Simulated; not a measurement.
**SrF2: how the settings move a single-point run**

Aim: see which settings change the result for SrF2, by how much, and at what cost.

Program: an electronic-structure code. Level of theory: reference: DFT, PBEsol, all-electron LAPW, non-relativistic. These are calculated values, not measurements.

## (1) The system as given

It takes space group Fm-3m (No. 225, cubic). Conventional cell: a = 5.800 Å, b = 5.800 Å, c = 5.800 Å, α = 90.00°, β = 90.00°, γ = 90.00°. Sr (site symmetry m-3m) is surrounded by 8 F at 2.51 Å. Around F (site symmetry -43m) lie 4 Sr at 2.51 Å.

As a file:

```cif
data_structure
_symmetry_space_group_name_H-M 'Fm-3m'
_symmetry_Int_Tables_number 225
_cell_length_a 5.7996
_cell_length_b 5.7996
_cell_length_c 5.7996
_cell_angle_alpha 90.000
_cell_angle_beta 90.000
_cell_angle_gamma 90.000
_cell_volume 195.07
loop_
_atom_site_label
_atom_site_type_symbol
_atom_site_symmetry_multiplicity
_atom_site_Wyckoff_symbol
_atom_site_fract_x
_atom_site_fract_y
_atom_site_fract_z
_atom_site_occupancy
Sr1 Sr 4 a 0.00000 0.00000 0.00000 1
F1 F 8 c 0.25000 0.75000 0.75000 1
```

## (2) Baseline

Contents of input.yaml:

```yaml
crystal:
  lattice:
    - [0.0, 2.8998, 2.8998]
    - [2.8998, 0.0, 2.8998]
    - [2.8998, 2.8998, 0.0]
  atoms:
    - { symbol: Sr, position: [0.0, 0.0, 0.0] }
    - { symbol: F, position: [0.25, 0.25, 0.25] }
    - { symbol: F, position: [0.75, 0.75, 0.75] }
kpoints:
  mp_grid: { grid: [7, 7, 7] }
  band_path:
    path:
      - [0.0, 0.0, 0.0]
      - [0.5, 0.0, 0.5]
      - [0.625, 0.25, 0.625]
      - [0.375, 0.375, 0.75]
      - [0.0, 0.0, 0.0]
      - [0.5, 0.5, 0.5]
      - [0.5, 0.25, 0.75]
      - [0.5, 0.0, 0.5]
    npoints: 5
scf:
  occupations: { method: fermi_dirac, width: 0.01 }
hamiltonian:
  xc: pbesol
  pseudopotentials:
    kind: all_electron
    lapw: { basis_error: 0.001 }
    relativity: none
output:
  forces: true
  stress: true
  eigenvalues: true
```

On the command line:

```
> dft run input.yaml --threads 1 --pin off --max-ram 4096MiB --backend cpu --events-out ev --progress --plain --runs-dir out
```

## (3) Changing settings: dr2_threshold 1.0e-06

input.yaml: that of step 2 with these lines changed.

```diff
@@ -24,2 +24,3 @@
   occupations: { method: fermi_dirac, width: 0.01 }
+  convergence: { dr2_threshold: 1.0e-06 }
 hamiltonian:
```

Before running it: what results should come out? Wanted: for each run, ending; energy change; pressure; gap; force.

As calculated:

| run | ending | energy change | pressure (GPa) | gap (eV) | force (eV/Å) | cycles | time |
| --- | --- | --- | --- | --- | --- | --- | --- |
| reference | converged | 0 | -1.1 | 7.00 | 0.00 | 8 | 7 s |
| 1: dr2_threshold 1.0e-06 | converged | 0.0 meV/atom | -1.1 | 7.00 | 0.00 | 7 | 5.8 s |

Residual by cycle in the longest SCF loop of each run; runs are numbered as in the table. The quantity is the density residual dr2, in eV.

```
cycle  reference   run 1
    1       1.08    1.08
    2     0.0535  0.0535
    3     0.0646  0.0646
    4     5.4e-4  5.4e-4
    5     6.8e-5  6.8e-5
    6     5.2e-6  5.2e-6
    7     2.5e-7  2.5e-7
    8     5.3e-9       -
```

The changed convergence setting doesn't alter the result here (within 0.5 meV/atom). Cost: 7 SCF cycles against 8.

These are semilocal Kohn-Sham gaps, which aren't the measured quantity.

Timing: of two timed runs behind this (inputs of 3 atoms), the shorter took 5.8 s of wall time and the longer 7 s, on one thread of Intel Xeon Platinum 8488C (Sapphire Rapids). The hosts were shared, and the program was a development build.
